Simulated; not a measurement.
The calculation used an electronic-structure code, DFT PBE, scalar-relativistic, plane waves, PAW. All cells share a 420 eV cutoff and Γ-centred k meshes spaced at most about 0.3 Å⁻¹ (about 0.25 or finer for metals, 2π included). No spin polarisation in the final relaxations.

All energies are static (0 K, no zero-point motion).

Two relaxed structures of Ta2CN:

1.

```
CELL_PARAMETERS angstrom
3.08019 0.00000 0.00000
0.00000 3.09400 0.00000
0.00000 0.00000 5.76730
ATOMIC_POSITIONS crystal
Ta 0.50000 0.00000 0.75055
Ta 0.50000 0.00000 0.24945
C 0.50000 0.50000 0.50000
N 0.00000 0.00000 0.00000
```

2.

```
CELL_PARAMETERS angstrom
4.17545 0.00000 0.00000
0.00000 4.17545 0.00000
0.00000 0.00000 2.84646
ATOMIC_POSITIONS crystal
Ta 0.50000 0.00000 0.00000
Ta 0.00000 0.50000 0.00000
C 0.00000 0.00000 0.00000
N 0.50000 0.50000 0.50000
```

**Question.** Which form is favoured at zero pressure, and by what margin per atom?

**Answer.** Cell 1 is lower, by 0.68 eV/atom. Cell 1 has space group Pmmm (No. 47), 13.7 Å³/atom and no gap on its mesh; cell 2 has space group P4/mmm (No. 123), 12.4 Å³/atom and no gap. Counting C or N atoms around Ta (for each partner element, those within 1.25 times its shortest distance or 1.15 times the sum of covalent radii, where it is the nearest in units of that sum or under 1.3; a plus sign parts groups by distance over the sum of covalent radii), cell 1 has Ta 4 and cell 2 has Ta 2+4. The lower one is the more open, so pressure narrows the difference. Both come from invented guesses. A third cell relaxed alike, in P6_3/mmc, lies 0.43 eV/atom below the lower of the two.

These runs have no spin–orbit coupling, which can matter for Ta. Cells relaxed within their symmetry can be saddle points.

Time and hardware: 3 of the runs behind this (PBE cell relaxation; inputs of 4 to 8 atoms) needed 1.8 to 3.6 min of wall time each, on one thread of AMD EPYC (Zen 3). Launch command: `dft run input.yaml --threads 1 --pin off --max-ram 2560MiB --backend cpu --events-out ev --progress --plain --runs-dir out`. The hosts were shared with other jobs. The program was a development build.
